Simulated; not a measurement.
## Structures of NaS3: which is lowest?

Plane-wave DFT with scalar-relativistic PAW potentials, cutoff 420 eV, Γ-centred meshes chosen by cell and gap, Gaussian smearing with energies taken to zero width. Every cell was relaxed (cell and atoms) in a run of its own, within the symmetry of its start. Functional: PBE.

Relaxed structures (starts from databases or built by putting these elements on another compound's sites):
A. Pm-3n, 8 atoms in the computed cell, a = 5.205 Å; sites (symmetry × multiplicity) Na m-3. × 2, S -4m.2 × 6; start: built
B. Pm-3m, 4 atoms in the computed cell, a = 4.129 Å; sites (symmetry × multiplicity) Na m-3m × 1, S 4/mm.m × 3; start: built
C. P6_3/mmc, 8 atoms in the computed cell, a = 4.839 Å, c = 10.413 Å; sites (symmetry × multiplicity) Na -6m2 × 2, S -6m2 × 2 + 3m. × 4; start: built

Problem. Rank them by energy. Could pressure change the order?

Solution.
| structure | group | E − E(lowest) (meV/atom) | V (Å³/atom) | gap on mesh (eV) |
| --- | --- | --- | --- | --- |
| C | P6_3/mmc | 0.0 | 26.39 | 0.00 |
| B | Pm-3m | 103 | 17.59 | 0.00 |
| A | Pm-3n | 160 | 17.63 | 0.00 |

C is lowest, 103 meV/atom under B. B is denser by 8.80 Å³/atom, so pressure favours it: ΔE/ΔV, with ΔE in eV and 1 eV/Å³ = 160.2 GPa, gives about 1.9 GPa for equal enthalpy if both cells were rigid, a rough figure since the two compress differently. Without a dispersion term the weakly bound lowest cell is too large, so ΔV and this pressure are artefacts in part: a slight pressure closes the gap between layers first. Other structures may lie lower than all of these, and vibrations aren't counted.

Spin polarisation was left out, and a magnetic state may lie lower.

Time and hardware: 3 timed runs behind this (PBE cell relaxation; inputs of 4 to 8 atoms) needed 17 s to 2.3 min of wall time each, on one thread of Arm Neoverse V2. Launch command: `dft run input.yaml --threads 1 --pin off --max-ram 2560MiB --backend cpu --events-out ev --progress --plain --runs-dir out`. The hosts were shared, and the program was a development build.
